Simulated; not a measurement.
Input and command of a calculation (plane waves; scalar-relativistic PAW potentials unless the input names others):

```yaml
crystal:
  lattice:
    - [4.4165077322, 0.0, 0.0]
    - [0.0, 4.1792203859, 0.0]
    - [0.0, 0.0, 30.0]
  atoms:
    - { symbol: Sn, position: [0.0572059491, 0.25, 0.5468954994] }
    - { symbol: Sn, position: [0.5572059491, 0.75, 0.4531045006] }
    - { symbol: Se, position: [0.5027940509, 0.75, 0.5434817764] }
    - { symbol: Se, position: [0.0027940509, 0.25, 0.4565182236] }
  periodic: [true, true, false]
basis:
  ecutwfc: 420
kpoints:
  mp_grid: { grid: [6, 8, 1], kspacing: 0.3 }
hamiltonian:
  xc: pbe
  dispersion: d3bj
scf:
  occupations: { method: gaussian, width: 0.02 }
  max_iter: 100
output:
  forces: true
  eigenvalues: true
  stress: true
```

```bash
dft run input.yaml --threads 2 --pin off --max-ram 5120MiB --backend cpu --events-out ev --progress --plain --runs-dir out
```

Will this input run?

The program refuses it, because of a mesh typed together with a spacing (kpoints.mp_grid.kspacing: not typed → 0.3). Without that key it is accepted.

Abridged log:
```
Error: invalid value for `kpoints.mp_grid.kspacing`: mutually exclusive with `grid` — set one or the other
```